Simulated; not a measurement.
An input:

```yaml
crystal:
  lattice:
    - [0.0, 2.4037155602, 2.4037155602]
    - [2.4037155602, 0.0, 2.4037155602]
    - [2.4037155602, 2.4037155602, 0.0]
  atoms:
    - { symbol: Be, position: [0.125, 0.125, 0.125] }
    - { symbol: Be, position: [0.875, 0.875, 0.875] }
hamiltonian:
  xc: rpbe
  pseudopotentials:
    kind: paw
    paw:
      Be: "pseudopotentials/Be.paw"
basis:
  ecutwfc: 420
  fft_grid_basis: typed
kpoints:
  mp_grid: { grid: [12, 12, 12], shift: [0, 0, 0] }
magnetization:
  spin_polarized: false
scf:
  occupations: { method: fermi_dirac, width: 0.1 }
  lower_state_search: "off"
output:
  stress: true
  write_density: true
  write_potential: true
  elf: true
  volumetric_format: npy
```

Terminal output

```
Engine: dft, aarch64-unknown-linux-gnu
Pseudopotentials: kind: paw
Pseudopotential: Be, paw, valence charge 2, recommended cutoff 420 eV (normal) 
Functional definition: RPBE
  parameter kappa = 0.804
  parameter beta = 0.06672455060314922
  exchange = rpbe_x(kappa = kappa, mu = beta*pi^2/3)
  correlation = pbe_c(beta = beta)
Crystal: 2 atoms, lattice volume = 27.777 Å³
Basis set: ecut = 420 eV, 537 PW (Γ)
Bands: 6, of which v1, the nominal top of the filled ones, is band 2 counted from 1 (1 counted from 0)
Symmetry: 48 space group operations
Space group: Fd-3m (ITA 227), of the structure as read, at distance tolerance 3.0e-5 Å
k-points: 72 of 1728
Non-local potential: Be, projectors of the file, l = 0: 2, l = 1: 2, l = 2: 1
PAW form: soft (Blöchl's): semilocal exchange-correlation on the pseudo side does not see the compensation charge
PAW frozen core: Be, regenerated for the run's functional, and the local potential with it (the file was generated under x = pbe(κ = 0.804, μ = 0.2195149727645171), c = pbe(β = 0.06672455060314922))
PAW one-centre angular grid: Be, 110 points (default); XC on 64 Gauss nodes
Initial density: superposition of atomic densities (neutral atoms: chi_scale 0, normalization atom), corrected by the library's trained network
Initial wavefunctions: pseudopotential atomic-orbital guess
Functional: x = rpbe, c = pbe(β = 0.06672455060314922)
SCF iter   1: F=—  HF=-184.168765 eV  |F-HF|=—  |Δ(HF+E_count)|=         —  Δρ=2.14e-3  dr2=7.97e-4  ethr=1.77e-3  ⟨swp⟩=5.3  Hψ=3917  notcnv=0
SCF iter   2: F=—  HF=-184.170491 eV  |F-HF|=—  |Δ(HF+E_count)|=   1.73e-3  Δρ=1.17e-3  dr2=2.32e-4  ethr=1.99e-5  ⟨swp⟩=2.2  Hψ=1146  notcnv=0
SCF iter   3: F=—  HF=-184.171152 eV  |F-HF|=—  |Δ(HF+E_count)|=   6.61e-4  Δρ=3.12e-5  dr2=2.01e-7  ethr=5.79e-6  ⟨swp⟩=2.0  Hψ=572  notcnv=0
SCF iter   4: F=—  HF=-184.171152 eV  |F-HF|=—  |Δ(HF+E_count)|=   1.38e-7  Δρ=7.38e-6  dr2=1.25e-8  ethr=5.03e-9  ⟨swp⟩=2.1  Hψ=594  notcnv=0
iter 5 did not close the SCF: its close was put off for the readings that it lacked (scf_convergence_deferred on its scf_iter line)
SCF iter   5: F=-184.171152 eV  HF=-184.171152 eV  |F-HF|=1.48e-10  |Δ(HF+E_count)|=   2.73e-8  Δρ=8.36e-7  dr2=7.11e-11  ethr=3.13e-10  ⟨swp⟩=2.0  Hψ=570  notcnv=0
SCF iter   6: F=-184.171152 eV  HF=-184.171152 eV  |F-HF|=6.82e-13  |Δ(HF+E_count)|=  1.58e-10  Δρ=4.52e-8  dr2=4.28e-13  ethr=1.78e-12  ⟨swp⟩=3.4  Hψ=1627  notcnv=0
SCF 1 converged in 6 iterations: F = -184.171152 eV  dr2 = 4.28e-13
SCF converged after 6 iterations
Free energy (F): -184.171152 eV
Harris-Foulkes:  -184.171152 eV  (|F-HF|=6.82e-13)
Internal energy: -184.138146 eV  (E = F + TS)
E sigma→0 (E₀):  -184.154649 eV
Entropy (-TS):   -0.033007 eV (-16.503 meV/atom)
Fermi energy:    2.799148 eV
--- Per-component energies (eV) ---
  E_band       = -0.464238
  E_kinetic    = 32.679585
  E_local      = -8.442155  (includes V_loc(G=0)·N_el)
  E_nonlocal   = 11.434536
  E_hartree    = 1.446142
  E_xc         = -35.473453
  E_vxc        = -36.089707  (∫ρ·V_xc dr)
  E_paw        = -121.229800  (= ΣΔE_a)
  E_vpaw       = -2.938782  (= ΣTr[D̂ρ^β])
  E_aug_tail   = -0.000001  (compensation charges beyond the density's cutoff)
  E_ewald      = -64.540067
  E_core_change = -0.012932  (= ΣΔE_core)
  E_smearing   = -0.033007  (= −TS)
  E_closure    = 0.000000  (closes the sum)
  Σ components = -184.171152   (vs F -184.171152, Δ=0.00e0)
--- Stress (GPa, compression-positive) ---
        3.989046      -0.000000      -0.000000
       -0.000000       3.989046       0.000000
       -0.000000       0.000000       3.989046
  P = ⅓ Tr σ = 3.9890 GPa (39.890 kbar)
--- Band table (eV; the first three rows and the last of 72) ---
  k-point 0: bands = ["-4.7710", "7.7948", "7.7948", "7.7948", "10.3622", "10.3622"]
  k-point 1: bands = ["-4.6626", "6.9126", "7.5447", "7.5447", "10.6880", "10.6880"]
  k-point 2: bands = ["-4.3380", "5.2997", "7.0570", "7.0570", "11.3075", "11.3075"]
  k-point 71: bands = ["1.1650", "1.1650", "1.8614", "1.8614", "12.4404", "12.4404"]
```

The RPBE equation of state behind this (2 atoms in its input) needed 0.69 s of wall time on 2 threads of Arm Neoverse V1. The host was shared, so the time is rough. The program was a development build.
